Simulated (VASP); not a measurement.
# P₄: training a force field on the fly along a reaction coordinate

P₄, molecule in box, 4 atoms in the cell. PBE, machine-learned force field trained on the fly; PAW potentials P (PBE set).

## Input

INCAR.step1:
```
ALGO = Fast
ANDERSEN_PROB = 0.1
EDIFF = 1E-5
ENCUT = 260
IBRION = 0
INCREM = 0.0
ISIF = 2
ISMEAR = 0
ISYM = 0
LCHARG = False
LREAL = False
LWAVE = False
MDALGO = 1
ML_CTIFOR = 1E-6
ML_ICRITERIA = 0
ML_LMLFF = True
ML_MODE = train
ML_NMDINT = 1
ML_WTSIF = 1E-10
NELM = 100
NELMIN = 4
NSW = 160
POTIM = 0.7
PREC = Normal
RANDOM_SEED = 281722 0 0
SIGMA = 0.05
TEBEG = 300
```

INCAR.step2:
```
ALGO = Fast
ANDERSEN_PROB = 0.1
EDIFF = 1E-5
ENCUT = 260
IBRION = 0
INCREM = -0.00061547267
ISIF = 2
ISMEAR = 0
ISYM = 0
LCHARG = False
LREAL = False
LWAVE = False
MDALGO = 1
ML_CTIFOR = 0.02
ML_LMLFF = True
ML_MODE = train
ML_NMDINT = 2
ML_WTSIF = 1E-10
NELM = 100
NELMIN = 4
NSW = 4000
POTIM = 0.7
PREC = Normal
RANDOM_SEED = 472202 0 0
SIGMA = 0.05
TEBEG = 390
```

INCAR.step3, as INCAR.step2 but for:
```
- INCREM = -0.00061547267
- RANDOM_SEED = 472202 0 0
+ INCREM = 0.00061547267
+ RANDOM_SEED = 152579 0 0
```

INCAR.step4:
```
ALGO = Fast
EDIFF = 1E-5
ENCUT = 260
ISMEAR = 0
ISYM = 0
LCHARG = False
LREAL = False
LWAVE = False
ML_LMLFF = True
ML_MODE = refit
ML_WTSIF = 1E-10
NELM = 100
NELMIN = 4
PREC = Normal
SIGMA = 0.05
```

INCAR.step5:
```
ANDERSEN_PROB = 0.014
ENCUT = 260
IBRION = 0
INCREM = -0.00068385852
ISIF = 2
ISMEAR = 0
ISYM = 0
LBLUEOUT = True
LCHARG = False
LWAVE = False
MDALGO = 1
ML_LMLFF = True
ML_MODE = run
ML_OUTBLOCK = 10
NSW = 3600
NWRITE = 0
POTIM = 0.7
PREC = Normal
RANDOM_SEED = 391938 0 0
SIGMA = 0.05
TEBEG = 300
```

INCAR.step6:
```
ENCUT = 260
IBRION = -1
ISMEAR = 0
ISYM = 0
LCHARG = False
LWAVE = False
ML_LMLFF = True
ML_MODE = run
NSW = 0
NWRITE = 2
PREC = Normal
SIGMA = 0.05
```

INCAR.step7:
```
ALGO = Fast
EDIFF = 1E-5
ENCUT = 260
ISMEAR = 0
ISYM = 0
LCHARG = False
LREAL = False
LWAVE = False
NELM = 100
NELMIN = 4
PREC = Normal
SIGMA = 0.05
```

KPOINTS:
```
k-points
0
Gamma
  1 1 1
```

ICONST:
```
T 1 4 2 3 0
```

POSCAR.step1:
```
P
1.0
    8.5000000000      0.0000000000      0.0000000000
    0.0000000000      8.5000000000      0.0000000000
    0.0000000000      0.0000000000      8.0000000000
P
4
Direct
    0.3811941200      0.4888117600      0.6168250000
    0.6188058800      0.5134941100      0.5163625000
    0.4447000000      0.3721411700      0.3831750000
    0.4211588200      0.6278588300      0.3912500000
```

POSCAR.step6:
```
P
   1.00000000000000
     8.5000000000000000    0.0000000000000000    0.0000000000000000
     0.0000000000000000    8.5000000000000000    0.0000000000000000
     0.0000000000000000    0.0000000000000000    8.0000000000000000
  P
     4
Direct
  0.4014974500    0.4021975700    0.3610069000
  0.4432366700    0.6646669100    0.4522319400
  0.3940516300    0.4409757000    0.6107652000
  0.6270730700    0.4944656900    0.4836084700
```

POSCAR.step8:
```
P
   1.00000000000000
     8.5000000000000000    0.0000000000000000    0.0000000000000000
     0.0000000000000000    8.5000000000000000    0.0000000000000000
     0.0000000000000000    0.0000000000000000    8.0000000000000000
  P
     4
Direct
  0.4348094900    0.3582156500    0.4453610200
  0.5004352800    0.6455108400    0.5069473200
  0.3287417000    0.5011266600    0.6394732300
  0.6018723400    0.4974527200    0.3158309400
```

Commands (each step's output is kept before the next begins):
```
cat potpaw_PBE.64/P/POTCAR > POTCAR
cp INCAR.step1 INCAR
cp POSCAR.step1 POSCAR
mpirun -np 4 vasp_gam > vasp.out
cp ML_ABN ../ML_AB
cp CONTCAR POSCAR
cp ../ML_AB ML_AB
cp INCAR.step2 INCAR
mpirun -np 4 vasp_gam > vasp.out
cp ML_ABN ../ML_AB
cp CONTCAR POSCAR
cp ../ML_AB ML_AB
cp INCAR.step3 INCAR
mpirun -np 4 vasp_gam > vasp.out
cp ML_ABN ../ML_AB
cp ML_FFN ../ML_FF.bayes
cp CONTCAR POSCAR
cp ../ML_AB ML_AB
cp INCAR.step4 INCAR
mpirun -np 4 vasp_gam > vasp.out
cp ML_FFN ../ML_FF
cp ../ML_FF ML_FF
cp INCAR.step5 INCAR
mpirun -np 4 vasp_gam > vasp.out
cp XDATCAR ../XDATCAR.path
# POSCAR: frame 29 of ../XDATCAR.path
cp INCAR.step6 INCAR
cp POSCAR.step6 POSCAR
mpirun -np 4 vasp_gam > vasp.out
rm ML_AB
# POSCAR: frame 29 of ../XDATCAR.path
cp INCAR.step7 INCAR
mpirun -np 4 vasp_gam > vasp.out
# POSCAR: frame 180 of ../XDATCAR.path
cp INCAR.step6 INCAR
cp POSCAR.step8 POSCAR
mpirun -np 4 vasp_gam > vasp.out
# POSCAR: frame 180 of ../XDATCAR.path
cp INCAR.step7 INCAR
mpirun -np 4 vasp_gam > vasp.out
```

## Result

- Force error of the fit (eV/Å): 0.190
- Energy error of the fit (eV/atom): 0.0135
- DFT steps: 1299

The training runs are MD at 300 to 390 K, 5.7 ps in all.

Reaction coordinate: the dihedral angle of the four atoms in ICONST, zero where P3 lies in the plane of the others.

Between a frame near the start and one halfway, the force field gives 2.404 eV and DFT 2.571 eV.

So the force field is off by 0.17 eV there.

ICONST:
```
T 1 4 2 3 0
```

ML_LOGFILE.step1:
```
# STATUS This line describes the overall status of each step.
# STATUS
# STATUS nstep ..... MD time step or input structure counter
# STATUS state ..... One-word description of step action
# STATUS             - "accurate"  (1) : Errors are low, force field is used
# STATUS             - "threshold" (2) : Errors exceeded threshold, structure is sampled from ab initio
# STATUS             - "learning"  (3) : Stored configurations are used for training force field
# STATUS             - "critical"  (4) : Errors are high, ab initio sampling and learning is enforced
# STATUS             - "predict"   (5) : Force field is used in prediction mode only, no error checking
# STATUS             - "predfast"  (6) : Prediction mode only, no error checking, no error estimates
# STATUS             - "interval"  (7) : Errors exceeded threshold, but too close to last sampling (ML_NMDINT)
# STATUS is ........ Integer representation of above one-word description (integer in parenthesis)
# STATUS doabin .... Perform ab initio calculation (T/F)
# STATUS iff ....... Force field available (T/F, False after startup hints to possible convergence problems)
[... 34 lines left out ...]
BEEF                  157   2.36360153E-06   7.52582982E-04   3.99304626E-04   1.00000000E-06   4.02304354E-02   2.33663500E-02
BEEF                  158   2.36226899E-06   7.32098554E-04   3.90411323E-04   1.00000000E-06   4.05322341E-02   2.39387407E-02
BEEF                  159   2.41906065E-06   7.61624499E-04   4.09905148E-04   1.00000000E-06   4.02768564E-02   2.38270323E-02
BEEF                  160   2.43883114E-06   7.80001312E-04   4.19347128E-04   1.00000000E-06   3.97431029E-02   2.34595114E-02
ERR                   157   8.66361745E-05   6.53414497E-03   1.86429055E+00
ERR                   158   8.42801232E-05   6.31416334E-03   2.01028409E+00
ERR                   159   8.65796514E-05   6.29397465E-03   2.01988946E+00
ERR                   160   8.71991811E-05   6.21030540E-03   2.02355442E+00
```

ML_LOGFILE.step2:
```
# STATUS This line describes the overall status of each step.
# STATUS
# STATUS nstep ..... MD time step or input structure counter
# STATUS state ..... One-word description of step action
# STATUS             - "accurate"  (1) : Errors are low, force field is used
# STATUS             - "threshold" (2) : Errors exceeded threshold, structure is sampled from ab initio
# STATUS             - "learning"  (3) : Stored configurations are used for training force field
# STATUS             - "critical"  (4) : Errors are high, ab initio sampling and learning is enforced
# STATUS             - "predict"   (5) : Force field is used in prediction mode only, no error checking
# STATUS             - "predfast"  (6) : Prediction mode only, no error checking, no error estimates
# STATUS             - "interval"  (7) : Errors exceeded threshold, but too close to last sampling (ML_NMDINT)
# STATUS is ........ Integer representation of above one-word description (integer in parenthesis)
# STATUS doabin .... Perform ab initio calculation (T/F)
# STATUS iff ....... Force field available (T/F, False after startup hints to possible convergence problems)
[... 34 lines left out ...]
BEEF                 3997   6.32828480E-04   3.82884979E-02   2.12517891E-02   4.29719564E-02   1.06903087E+00   6.16854554E-01
BEEF                 3998   6.33515263E-04   3.84230773E-02   2.13459900E-02   4.29719564E-02   1.07120816E+00   6.17329452E-01
BEEF                 3999   6.33850906E-04   3.80036702E-02   2.11372168E-02   4.29719564E-02   1.07163371E+00   6.16755517E-01
BEEF                 4000   6.40232084E-04   3.73918898E-02   2.10135324E-02   4.25866496E-02   1.11239870E+00   6.41379382E-01
ERR                  3779   1.23306933E-02   1.77877560E-01   3.50382918E+00
ERR                  3814   1.23037025E-02   1.77844101E-01   3.51926637E+00
ERR                  3868   1.23671715E-02   1.77075660E-01   2.67241030E+00
ERR                  4000   1.24648754E-02   1.77719616E-01   2.86793758E+00
```

ML_LOGFILE.step3:
```
# STATUS This line describes the overall status of each step.
# STATUS
# STATUS nstep ..... MD time step or input structure counter
# STATUS state ..... One-word description of step action
# STATUS             - "accurate"  (1) : Errors are low, force field is used
# STATUS             - "threshold" (2) : Errors exceeded threshold, structure is sampled from ab initio
# STATUS             - "learning"  (3) : Stored configurations are used for training force field
# STATUS             - "critical"  (4) : Errors are high, ab initio sampling and learning is enforced
# STATUS             - "predict"   (5) : Force field is used in prediction mode only, no error checking
# STATUS             - "predfast"  (6) : Prediction mode only, no error checking, no error estimates
# STATUS             - "interval"  (7) : Errors exceeded threshold, but too close to last sampling (ML_NMDINT)
# STATUS is ........ Integer representation of above one-word description (integer in parenthesis)
# STATUS doabin .... Perform ab initio calculation (T/F)
# STATUS iff ....... Force field available (T/F, False after startup hints to possible convergence problems)
[... 34 lines left out ...]
BEEF                 3997   3.40592654E-04   1.66416854E-02   9.35113748E-03   4.44010354E-02   6.42768351E-01   4.17258262E-01
BEEF                 3998   3.39583816E-04   1.66613488E-02   9.36397902E-03   4.44010354E-02   6.42362637E-01   4.16810960E-01
BEEF                 3999   3.38609627E-04   1.66784438E-02   9.37701922E-03   4.44010354E-02   6.41948563E-01   4.16365031E-01
BEEF                 4000   3.36819686E-04   1.67303506E-02   9.43152800E-03   4.22087774E-02   6.40543886E-01   4.15020354E-01
ERR                  3647   1.35394949E-02   1.85072125E-01   1.82641878E+00
ERR                  3673   1.35511384E-02   1.84595101E-01   1.54708723E+00
ERR                  3683   1.35842758E-02   1.85261486E-01   1.88081528E+00
ERR                  4000   1.35774208E-02   1.85209843E-01   1.89940686E+00
```

ML_LOGFILE.step4:
```
# STATUS This line describes the overall status of each step.
# STATUS
# STATUS nstep ..... MD time step or input structure counter
# STATUS state ..... One-word description of step action
# STATUS             - "accurate"  (1) : Errors are low, force field is used
# STATUS             - "threshold" (2) : Errors exceeded threshold, structure is sampled from ab initio
# STATUS             - "learning"  (3) : Stored configurations are used for training force field
# STATUS             - "critical"  (4) : Errors are high, ab initio sampling and learning is enforced
# STATUS             - "predict"   (5) : Force field is used in prediction mode only, no error checking
# STATUS             - "predfast"  (6) : Prediction mode only, no error checking, no error estimates
# STATUS             - "interval"  (7) : Errors exceeded threshold, but too close to last sampling (ML_NMDINT)
# STATUS is ........ Integer representation of above one-word description (integer in parenthesis)
# STATUS doabin .... Perform ab initio calculation (T/F)
# STATUS iff ....... Force field available (T/F, False after startup hints to possible convergence problems)
[... 19 lines left out ...]
# BEEF bee_max_stress ... Bayesian error estimate of stresses (max) (kB)
# BEEF bee_ave_stress ... Bayesian error estimate of stresses (average) (kB)
# BEEF              nstep       bee_energy    bee_max_force    bee_ave_force        threshold   bee_max_stress   bee_ave_stress
# BEEF                  2                3                4                5                6                7                8
# SPRSC This line shows the results of sparsification regarding the number
# SPRSC of reference structures and local reference configurations.
# SPRSC
STATUS                  0  learning  3      T      F         0         0
STATUS                  1  accurate  1      F      T         1         1
SPRSC                   0      1297      1297 P        165       165
ERR                     0   1.34845792E-02   1.90029795E-01   2.38464064E+00
```

VASP 6.6.1 took 476 s on 4 cores (Intel Xeon Platinum 8488C (Sapphire Rapids)), a shared host.
